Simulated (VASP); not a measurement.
# CdTe (F-43m) in VASP: further runs

Runs on CdTe. Level: PBE+D3(BJ). Tasks: single point.

All numbers are computed with VASP 6.6.1; they aren't measurements. Logs are shortened: lines on timing, memory, paths and dates and some standing lists are left out, and cuts for length are marked.

**What was measured.**

From a printed reference work, data compilation, for a bulk crystal of CdTe at 0 K: band gap 1.607 eV.

The results are compared with them further down.

## 1. The cell of the first run

It takes space group F-43m (No. 216, cubic). Conventional cell: a = 6.707 Å, b = 6.707 Å, c = 6.707 Å, α = 90.00°, β = 90.00°, γ = 90.00°. Within 3.8 Å of Cd (site symmetry -43m) lie 4 Te at 2.90 Å. Within 3.8 Å of Te (site symmetry -43m) lie 4 Cd at 2.90 Å.

## 2. Single point, PBE+D3(BJ) (37.71 Å³/atom)

The input, INCAR:

```
PREC     = Accurate       # precision mode
ENCUT    = 500            # plane-wave cutoff, eV
EDIFF    = 1E-6           # SCF threshold, eV
ISMEAR   = 0              # smearing method
SIGMA    = 0.02           # smearing width, eV
LREAL    = F              # projectors in reciprocal space
LASPH    = T              # aspherical terms in the spheres
NELM     = 120            # most SCF steps
ALGO     = Normal         # electronic algorithm
ISIF     = 2              # what is computed and relaxed
LWAVE    = F              # write WAVECAR
LCHARG   = F              # write CHGCAR
GGA      = PE             # functional
IVDW     = 12             # dispersion correction
NBANDS   = 16             # bands
GGA_COMPAT= F
```

The input, KPOINTS:

```
regular mesh
0
Gamma
  8 8 8
```

The input, POSCAR:

```
CdTe
1.0
    0.0000000000      3.3532561419      3.3532561419
    3.3532561419      0.0000000000      3.3532561419
    3.3532561419      3.3532561419      0.0000000000
Cd Te
1 1
Direct
    0.0000000000      0.0000000000      0.0000000000
    0.2500000000      0.2500000000      0.2500000000
```

Potentials or basis: VASP PAW PBE potentials, release 64 (Cd, Te).

Launch:

```console
cat potpaw_PBE.64/Cd/POTCAR potpaw_PBE.64/Te/POTCAR > POTCAR
mpirun -np 1 vasp_std > vasp.out
```

OUTCAR:

```text
PREC = Accurate
   ENCUT = 500
   EDIFF = 1E-6
   ISMEAR = 0
   LREAL = F
   LASPH = T
   NELM = 120
   ISIF = 2
   GGA = PE
   IVDW = 12
 IVDW          = 12

 ion  position               nearest neighbor table
   1  0.000  0.000  0.000-   2 2.90   2 2.90   2 2.90   2 2.90
   2  0.250  0.250  0.250-   1 2.90   1 2.90   1 2.90   1 2.90

  LATTYP: Found a face centered cubic cell.
 ALAT       =     6.7065122838

  Lattice vectors:

 A1 = (   0.0000000000,   3.3532561419,   3.3532561419)
 A2 = (   3.3532561419,   0.0000000000,   3.3532561419)
 A3 = (   3.3532561419,   3.3532561419,   0.0000000000)

Analysis of symmetry for initial positions (statically):
=====================================================================
 Subroutine PRICEL returns:
 Original cell was already a primitive cell.

 Routine SETGRP: Setting up the symmetry group for a
 face centered cubic supercell.

 Subroutine GETGRP returns: Found 24 space group operations
 (whereof 24 operations were pure point group operations)
 out of a pool of 48 trial point group operations.

The static configuration has the point symmetry T_d .

Analysis of symmetry for dynamics (positions and initial velocities):
=====================================================================
 Subroutine PRICEL returns:
 Original cell was already a primitive cell.

 Routine SETGRP: Setting up the symmetry group for a
 face centered cubic supercell.

 Subroutine GETGRP returns: Found 24 space group operations
 (whereof 24 operations were pure point group operations)
 out of a pool of 48 trial point group operations.

The dynamic configuration has the point symmetry T_d .

 Subroutine INISYM returns: Found 24 space group operations
 (whereof 24 operations are pure point group operations),
 and found     1 'primitive' translations

----------------------------------------------------------------------------------------

                                     Primitive cell

  volume of cell :      75.4102

  direct lattice vectors                    reciprocal lattice vectors
     0.000000000  3.353256142  3.353256142    -0.149108800  0.149108800  0.149108800
     3.353256142  0.000000000  3.353256142     0.149108800 -0.149108800  0.149108800
     3.353256142  3.353256142  0.000000000     0.149108800  0.149108800 -0.149108800

  length of vectors
     4.742220314  4.742220314  4.742220314     0.258264018  0.258264018  0.258264018

  position of ions in fractional coordinates (direct lattice)
[... 79 lines left out ...]
   EDIFF  = 0.1E-05   stopping-criterion for ELM
   LREAL  =      F    real-space projection
   EDIFFG = 0.1E-04   stopping-criterion for IOM
   NSW    =      0    number of steps for IOM
   IBRION =     -1    ionic relax: 0-MD 1-quasi-New 2-CG
   NFREE  =      0    steps in history (QN), initial steepest desc. (CG)
   ISIF   =      2    stress and relaxation
   ISYM   =      2    0-nonsym 1-usesym 2-fastsym
   POTIM  = 0.5000    time-step for ionic-motion
   TEBEG  =    0.0;   TEEND  =   0.0 temperature during run
   PSTRESS=    0.0 pullay stress
   NELECT =      18.0000    total number of electrons
   NUPDOWN=      -1.0000    fix difference up-down
   EMIN   =  10.00;   EMAX   =-10.00  energy-range for DOS
   EFERMI =   0.00;   METHOD = LEGACY
   ISMEAR =     0;   SIGMA  =   0.02  broadening in eV -4-tet -1-fermi 0-gaus
   EFERMI_NEDOS =   21; number of points for ismear=-14 and -15
   IALGO  =     38    algorithm
   IMIX   =      4    mixing-type and parameters
     AMIX     =   0.40;   BMIX     =  1.00
     AMIX_MAG =   1.60;   BMIX_MAG =  1.00
  volume/ion in A,a.u.               =      37.71       254.45
  Fermi-wavevector in a.u.,A,eV,Ry     =   1.015521  1.919057 14.031458  1.031283
  Thomas-Fermi vector in A             =   2.148812
   LORBIT       =      0    0 simple, 1 ext, 2 COOP (PROOUT), +10 PAW based schemes
   GGA     = PE    functional components
   LHFCALC =     F    Hartree Fock is set to
   AEXX    =    0.0000 exact exchange contribution
   IVDW    =    12    specifies the selected vdW correction
   LEPSILON=     F    determine dielectric tensor
   LRPA    =     F    only Hartree local field effects (RPA)
 non-spin polarized calculation
 Gauss-broadening in eV      SIGMA  =   0.02
  energy-cutoff  :      500.00
  volume of cell :       75.41
 maximum number of plane-waves:      1930
   NGX = 17   NGY = 17   NGZ = 17

 number of electron      17.9999996 magnetization

 Free energy of the ion-electron system (eV)
  ---------------------------------------------------
  ext. energy  EPLUGINS =         0.00000000
  ---------------------------------------------------
  free energy    TOTEN  =        -4.80171609 eV

  energy without entropy =       -4.80171609  energy(sigma->0) =       -4.80171609

 E-fermi :   1.5602     XC(G=0):  -8.1382

 val. band max:        1.4725390309   @ k =   0.0000   0.0000   0.0000
 cond. band min:       1.9398038208   @ k =   0.0000   0.0000   0.0000
 fundamental gap:      0.4672647900
 Fermi energy:         1.5601778210

 k-point     1 :       0.0000    0.0000    0.0000
  band No.  band energies     occupation
      1      -9.1678      2.00000
      2      -6.5135      2.00000
      3      -6.5135      2.00000
      4      -6.5135      2.00000
      5      -6.3215      2.00000
      6      -6.3215      2.00000
[... 433 lines left out ...]
      3      -6.4394      2.00000
      4      -6.3314      2.00000
      5      -6.3167      2.00000
      6      -5.9733      2.00000
[... 8 lines left out ...]
     15      11.3976      0.00000
     16      11.8019      0.00000

 [... further k-points ...]

------------------------ aborting loop because EDIFF is reached ----------------------------------------

 Edisp (eV)   -0.60567

 E8    (eV) :    -0.2701

  FORCE on cell =-STRESS in cart. coord.  units (eV):
  Direction    XX          YY          ZZ          XY          YZ          ZX
  --------------------------------------------------------------------------------------
  -------------------------------------------------------------------------------------
  Total      -1.27432    -1.27432    -1.27432     0.00000     0.00000    -0.00000
  in kB     -27.07430   -27.07430   -27.07430     0.00000     0.00000    -0.00000
  external pressure =      -27.07 kB  Pullay stress =        0.00 kB

 VOLUME and BASIS-vectors are now :
 -----------------------------------------------------------------------------
  energy-cutoff  :      500.00
  volume of cell :       75.41
      direct lattice vectors                 reciprocal lattice vectors
     0.000000000  3.353256142  3.353256142    -0.149108800  0.149108800  0.149108800
     3.353256142  0.000000000  3.353256142     0.149108800 -0.149108800  0.149108800
     3.353256142  3.353256142  0.000000000     0.149108800  0.149108800 -0.149108800

 POSITION                                       TOTAL-FORCE (eV/Angst)
 -----------------------------------------------------------------------------------
      0.00000      0.00000      0.00000        -0.000000     -0.000000     -0.000000
      1.67663      1.67663      1.67663         0.000000      0.000000      0.000000
 -----------------------------------------------------------------------------------
    total drift:                                0.000000      0.000000      0.000000

  FREE ENERGIE OF THE ION-ELECTRON SYSTEM (eV)
  ---------------------------------------------------
  free  energy   TOTEN  =        -5.4073879145 eV

  energy  without entropy=       -5.4073879145  energy(sigma->0) =       -5.40738791
```

stdout:

```text
POSCAR found type information on POSCAR CdTe
 POSCAR found :  2 types and       2 ions
 scaLAPACK will be used
 LDA part: xc-table for (Slater+PW92), standard interpolation
 POSCAR, INCAR and KPOINTS ok, starting setup
 FFT: planning ... GRIDC
 FFT: planning ... GRID_SOFT
 FFT: planning ... GRID
 WAVECAR not read
 entering main loop
```

It took 28 s on 1 thread of Intel Xeon 8481C, shared host; peak memory 0.23 GiB.

What came out:

```yaml
Free_energy: -5.4074 eV
Pressure: -2.7 GPa
Band_gap_on_the_k_mesh: 0.47 eV
Dispersion_energy_per_atom: -0.303 eV
```

Caveat: semilocal functionals underestimate gaps, and a narrow one can read as zero; spin-orbit coupling is left out, which moves the levels of the heavy elements.

(Part 1 of 2 ends here.)
